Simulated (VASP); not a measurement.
# From one sheet to two: 2H-MoS2 monolayer, part 5 of 6

Aim: relax 2H-MoS2 monolayer, place its levels against the vacuum, then find how two sheets stack and bind.

VASP 6.6.1, plane waves and PAW; the level of theory is named at each step.

So far. Step 12 (A rigid stacking): Energy at zero smearing: -33.36054 eV.

### 13. Relaxing the bilayer

Level of this step: optB86b-vdW, no spin polarisation; plane waves and PAW (Mo, S) (VASP).

The lowest stacking relaxes at the monolayer's lattice.

File INCAR:

```
SYSTEM = MoS2
PREC = Normal
ENCUT = 350
EDIFF = 1E-07
NELM = 120
ISMEAR = 0
SIGMA = 0.03
LREAL = .FALSE.
ALGO = Fast
GGA = MK
AGGAC = 0
LUSE_VDW = .TRUE.
PARAM1 = 0.1234
PARAM2 = 1
LASPH = .TRUE.
NBANDS = 24
LORBIT = 11
LWAVE = .FALSE.
LCHARG = .FALSE.
KPAR = 4
IBRION = 2
NSW = 70
ISIF = 2
EDIFFG = -0.004
POTIM = 0.8
MAXMIX = 40
IDIPOL = 3
LDIPOL = .TRUE.
DIPOL = 0.5 0.5 0.5
```

File POSCAR:

```
MoS2
1.0
    3.1622533470      0.0000000000      0.0000000000
   -1.5811266735      2.7385917316      0.0000000000
    0.0000000000      0.0000000000     26.3863808920
Mo S
2 4
Direct
    0.3333333300      0.6666666700      0.3816967300
    0.6666666700      0.3333333300      0.6183032700
    0.6666666700      0.3333333300      0.3221358800
    0.6666666700      0.3333333300      0.4412575800
    0.3333333300      0.6666666700      0.5587424200
    0.3333333300      0.6666666700      0.6778641200
```

File KPOINTS:

```
Automatic mesh
0
Gamma
12 12 1
0 0 0
```

Potentials, in the order of the species: Mo and S (PBE family, release 64).

Run with:

```sh
$ mpirun -np 4 vasp_std
```

What it wrote:

```text
[... set-up lines as in an earlier step ...]
 entering main loop
       N       E                     dE             d eps       ncg     rms          rms(c)
[... 5 cycles as in an earlier step ...]
RMM:   6    -0.340113287836E+02    0.24314E+01   -0.15621E+01   952   0.161E+01    0.116E+01
RMM:   7    -0.335024276703E+02    0.50890E+00   -0.34391E+00   919   0.929E+00    0.937E+00
RMM:   8    -0.333842870762E+02    0.11814E+00   -0.13941E+00   915   0.619E+00    0.211E+00
RMM:   9    -0.333790284072E+02    0.52587E-02   -0.23699E-01   943   0.291E+00    0.966E-01
RMM:  10    -0.333783296864E+02    0.69872E-03   -0.61788E-02  1060   0.108E+00    0.402E-01
RMM:  11    -0.333764452893E+02    0.18844E-02   -0.10317E-02   952   0.507E-01    0.201E-01
RMM:  12    -0.333761285549E+02    0.31673E-03   -0.24135E-03  1026   0.241E-01    0.835E-02
RMM:  13    -0.333757894125E+02    0.33914E-03   -0.60026E-04  1096   0.115E-01    0.366E-02
RMM:  14    -0.333757002277E+02    0.89185E-04   -0.15357E-04  1010   0.559E-02    0.176E-02
RMM:  15    -0.333757213591E+02   -0.21131E-04   -0.16180E-04   919   0.575E-02    0.181E-02
RMM:  16    -0.333757850058E+02   -0.63647E-04   -0.46793E-05   931   0.349E-02    0.127E-02
RMM:  17    -0.333758046603E+02   -0.19655E-04   -0.15477E-05  1123   0.142E-02    0.414E-03
RMM:  18    -0.333758168807E+02   -0.12220E-04   -0.10828E-05   952   0.101E-02    0.671E-03
RMM:  19    -0.333758228845E+02   -0.60038E-05   -0.91262E-06   947   0.134E-02    0.377E-03
RMM:  20    -0.333758226048E+02    0.27974E-06   -0.99259E-07   864   0.562E-03    0.237E-03
RMM:  21    -0.333758250648E+02   -0.24600E-05   -0.56118E-07   709   0.361E-03    0.699E-04
RMM:  22    -0.333758259874E+02   -0.92260E-06   -0.44393E-07   647   0.221E-03    0.652E-04
RMM:  23    -0.333758302320E+02   -0.42446E-05   -0.45153E-07   650   0.199E-03    0.552E-04
RMM:  24    -0.333758310033E+02   -0.77126E-06   -0.87841E-08   571   0.134E-03    0.452E-04
RMM:  25    -0.333758318615E+02   -0.85823E-06   -0.10832E-07   498   0.101E-03    0.418E-04
RMM:  26    -0.333758322672E+02   -0.40566E-06   -0.29626E-08   412   0.668E-04    0.405E-04
RMM:  27    -0.333758322188E+02    0.48346E-07   -0.11254E-08   327   0.510E-04
   1 F= -.33375832E+02 E0= -.33375832E+02  d E =-.333758E+02
 curvature:   0.00 expect dE= 0.000E+00 dE for cont linesearch  0.000E+00
 trial: gam= 0.00000 g(F)=  0.553E-03 g(S)=  0.000E+00 ort = 0.000E+00 (trialstep = 0.100E+01)
 search vector abs. value=  0.553E-03
 bond charge predicted
       N       E                     dE             d eps       ncg     rms          rms(c)
DAV:   1    -0.333755919296E+02    0.24034E-03   -0.61169E-02  1200   0.121E+00    0.170E-01
RMM:   2    -0.333760977550E+02   -0.50583E-03   -0.57840E-03   912   0.371E-01    0.104E-01
RMM:   3    -0.333757012303E+02    0.39652E-03   -0.23323E-03   912   0.233E-01    0.542E-02
RMM:   4    -0.333757276705E+02   -0.26440E-04   -0.19702E-04   918   0.848E-02    0.240E-02
RMM:   5    -0.333757663455E+02   -0.38675E-04   -0.13053E-04   920   0.506E-02    0.196E-02
RMM:   6    -0.333757684719E+02   -0.21264E-05   -0.21662E-05   967   0.277E-02    0.120E-02
RMM:   7    -0.333757657999E+02    0.26720E-05   -0.12037E-05   912   0.163E-02    0.818E-03
RMM:   8    -0.333757672867E+02   -0.14868E-05   -0.24386E-06   977   0.785E-03    0.401E-03
RMM:   9    -0.333757682151E+02   -0.92842E-06   -0.13396E-06   902   0.484E-03    0.168E-03
RMM:  10    -0.333757686558E+02   -0.44072E-06   -0.43379E-07   772   0.367E-03    0.105E-03
RMM:  11    -0.333757686751E+02   -0.19248E-07   -0.80401E-08   576   0.144E-03
   2 F= -.33375769E+02 E0= -.33375769E+02  d E =0.635438E-04
[... from here on, the cycles between the ionic steps are left out ...]
   3 F= -.33375954E+02 E0= -.33375954E+02  d E =-.122177E-03
   4 F= -.33375969E+02 E0= -.33375969E+02  d E =-.147534E-04
   5 F= -.33375986E+02 E0= -.33375986E+02  d E =-.320274E-04
   6 F= -.33375986E+02 E0= -.33375986E+02  d E =-.318567E-04
   7 F= -.33376006E+02 E0= -.33376006E+02  d E =-.201019E-04
   8 F= -.33376061E+02 E0= -.33376061E+02  d E =-.742615E-04
   9 F= -.33376143E+02 E0= -.33376143E+02  d E =-.156975E-03
  10 F= -.33376196E+02 E0= -.33376196E+02  d E =-.209545E-03
  11 F= -.33376199E+02 E0= -.33376199E+02  d E =-.365403E-05
  12 F= -.33376211E+02 E0= -.33376211E+02  d E =-.150541E-04
  13 F= -.33376234E+02 E0= -.33376234E+02  d E =-.386401E-04
  14 F= -.33376275E+02 E0= -.33376275E+02  d E =-.788457E-04
  15 F= -.33376333E+02 E0= -.33376333E+02  d E =-.137527E-03
  16 F= -.33376382E+02 E0= -.33376382E+02  d E =-.186028E-03
  17 F= -.33376381E+02 E0= -.33376381E+02  d E =-.185621E-03
  18 F= -.33376410E+02 E0= -.33376410E+02  d E =-.285468E-04
  19 F= -.33376440E+02 E0= -.33376440E+02  d E =-.581334E-04
  20 F= -.33376441E+02 E0= -.33376441E+02  d E =-.592043E-04
  21 F= -.33376441E+02 E0= -.33376441E+02  d E =-.591120E-04
 curvature:  -0.85 expect dE=-0.618E-05 dE for cont linesearch -0.174E-06
 ZBRENT: accuracy reached
 trial: gam=-0.03154 g(F)=  0.724E-05 g(S)=  0.000E+00 ort = 0.131E-04 (trialstep = 0.224E+00)
 search vector abs. value=  0.725E-05
 bond charge predicted
       N       E                     dE             d eps       ncg     rms          rms(c)
DAV:   1    -0.333764415184E+02   -0.92873E-06   -0.42925E-05   960   0.321E-02    0.560E-03
RMM:   2    -0.333764411144E+02    0.40403E-06   -0.30488E-06   919   0.934E-03    0.774E-03
RMM:   3    -0.333764415741E+02   -0.45975E-06   -0.34961E-07   667   0.396E-03    0.341E-03
RMM:   4    -0.333764415519E+02    0.22260E-07   -0.17340E-07   587   0.204E-03
  22 F= -.33376442E+02 E0= -.33376442E+02  d E =-.102119E-05
 trial-energy change:   -0.000001  1 .order   -0.000001   -0.000002   -0.000001
 step:   0.3854(harm=  0.3854)  dis= 0.00018  next Energy=   -33.376442 (dE=-0.132E-05)
 reached required accuracy - stopping structural energy minimisation
```

Wall time 4.9 min (4 MPI ranks of AMD EPYC 9R45, shared host); peak memory 1.4 GiB.

From OUTCAR (step 13):

```text
   NELECT =      36.0000    total number of electrons

 E-fermi :  -0.3265

 k-point     1 :       0.0000    0.0000    0.0000
  band No.  band energies     occupation
    ...
     14      -2.2601      2.00000
     15      -2.2601      2.00000
     16      -2.1617      2.00000
     17      -1.1351      2.00000
     18      -0.4657      2.00000
     19       1.9663      0.00000
     20       1.9663      0.00000
     21       1.9891      0.00000
     22       1.9891      0.00000
     23       2.1393      0.00000
    ...

Total vdW correction in eV:      5.7372218

  Total        0.0646022      0.0646022     -0.1339132      0.0000000     -0.0000000     -0.0000000
  in kB        0.4529543      0.4529543     -0.9389235      0.0000000     -0.0000000     -0.0000000
  external PRESSURE =      -0.0110050 kB  Pullay stress =       0.0000000 kB

 POSITION                                       TOTAL-FORCE (eV/Angst)
 -----------------------------------------------------------------------------------
     -0.00000      1.82573     10.09609         0.000000      0.000000      0.000288
      1.58113      0.91286     16.29029         0.000000     -0.000000     -0.000288
      1.58113      0.91286      8.52406         0.000000      0.000000      0.001494
      1.58113      0.91286     11.67000        -0.000000      0.000000     -0.003280
     -0.00000      1.82573     14.71639        -0.000000     -0.000000      0.003280
     -0.00000      1.82573     17.86232         0.000000     -0.000000     -0.001494
 -----------------------------------------------------------------------------------
    total drift:                               -0.000000     -0.000000     -0.000000

  FREE ENERGIE OF THE ION-ELECTRON SYSTEM (eV)
  ---------------------------------------------------
  free  energy   TOTEN  =       -33.3764415519 eV

  energy  without entropy=      -33.3764415519  energy(sigma->0) =      -33.37644155

Total vdW correction in eV:      5.7372266

 vacuum level on the upper side and lower side of the slab         4.681         4.681

[... 9 parts as in an earlier step ...]

[... 10 further parts left out ...]
```

CONTCAR:

```
MoS2
   1.00000000000000
     3.1622533470000000    0.0000000000000000    0.0000000000000000
    -1.5811266735000000    2.7385917316000001    0.0000000000000000
     0.0000000000000000    0.0000000000000000   26.3863808919999983
  Mo              S
     2     4
Direct
     0.3333333300000021    0.6666666699999979    0.3826249493569051
     0.6666666699999979    0.3333333300000021    0.6173750506430949
     0.6666666699999979    0.3333333300000021    0.3230476349736263
     0.6666666699999979    0.3333333300000021    0.4422734416484929
     0.3333333300000021    0.6666666699999979    0.5577265583515073
     0.3333333300000021    0.6666666699999979    0.6769523650263736
```

Step by step:

| step | energy less that of the first step (eV) | largest force (eV/Å) |
| --- | --- | --- |
| 1 | 0.0000 | 0.0543 |
| 2 | 0.0001 | 0.0823 |
| 3 | -0.0001 | 0.0239 |
| 4 | -0.0001 | 0.0276 |
| 5 | -0.0002 | 0.0101 |
| 6 | -0.0002 | 0.0115 |
| 7 | -0.0002 | 0.0111 |
| 8 | -0.0002 | 0.0117 |
| 9 | -0.0003 | 0.0221 |
| 10 | -0.0004 | 0.0477 |
| 11 | -0.0004 | 0.0471 |
| 12 | -0.0004 | 0.0464 |
| 13 | -0.0004 | 0.0444 |
| 14 | -0.0004 | 0.0416 |
| 15 | -0.0005 | 0.0359 |
| 16 | -0.0005 | 0.0298 |
| 17 | -0.0005 | 0.0318 |
| 18 | -0.0006 | 0.0240 |
| 19 | -0.0006 | 0.0071 |
| 20 | -0.0006 | 0.0057 |
| 21 | -0.0006 | 0.0057 |
| 22 | -0.0006 | 0.0033 |

The atoms that moved most (Å):

| atom | dx | dy | dz | length |
| --- | --- | --- | --- | --- |
| S4 | 0.000 | 0.000 | 0.027 | 0.027 |
| S5 | 0.000 | 0.000 | -0.027 | 0.027 |
| Mo1 | 0.000 | 0.000 | 0.024 | 0.024 |
| Mo2 | 0.000 | 0.000 | -0.024 | 0.024 |
| S6 | 0.000 | 0.000 | -0.024 | 0.024 |
| S3 | 0.000 | 0.000 | 0.024 | 0.024 |

The relaxed structure:

```
Mo S
1.0
     3.16225    0.00000    0.00000
    -1.58113    2.73859    0.00000
     0.00000    0.00000   26.38638
Mo S
2 4
Direct
  0.33333 0.66667 0.38262
  0.66667 0.33333 0.61738
  0.66667 0.33333 0.32305
  0.66667 0.33333 0.44227
  0.33333 0.66667 0.55773
  0.33333 0.66667 0.67695
```

Numbers from this step:

```yaml
electronic_cycles: 203
free_energy_toten: -33.38 eV
fermi_energy: -0.3265 eV
dipole_moment: 0, 0, 0 e·Å
gap_on_the_k_mesh: 1.302 eV
least_direct_gap_on_the_k_mesh: 1.722 eV
```

The run ended after 22 ionic steps, 0.001 eV below its first step, once the forces on the free atoms met EDIFFG = -0.004.

(Part 5 of 6 ends here.)

[Lines on the potential files, build, host, timing and source positions are cut from VASP's logs without a mark.]

[Logs are printed without paths, hosts, clocks, repeated set-up lines and the standing remarks that a program may print on its own settings, such as how far it seeks lower states.]

[Hosts, paths, dates, database ids (printed as entryN), source tags and the programs' standing remarks are cut or masked in the printed files.]

[Runs that stopped without an error message from VASP are left out.]

[In band tables of VASP the shares of atoms and orbitals are scaled to a sum of 1 inside the atoms' spheres.]
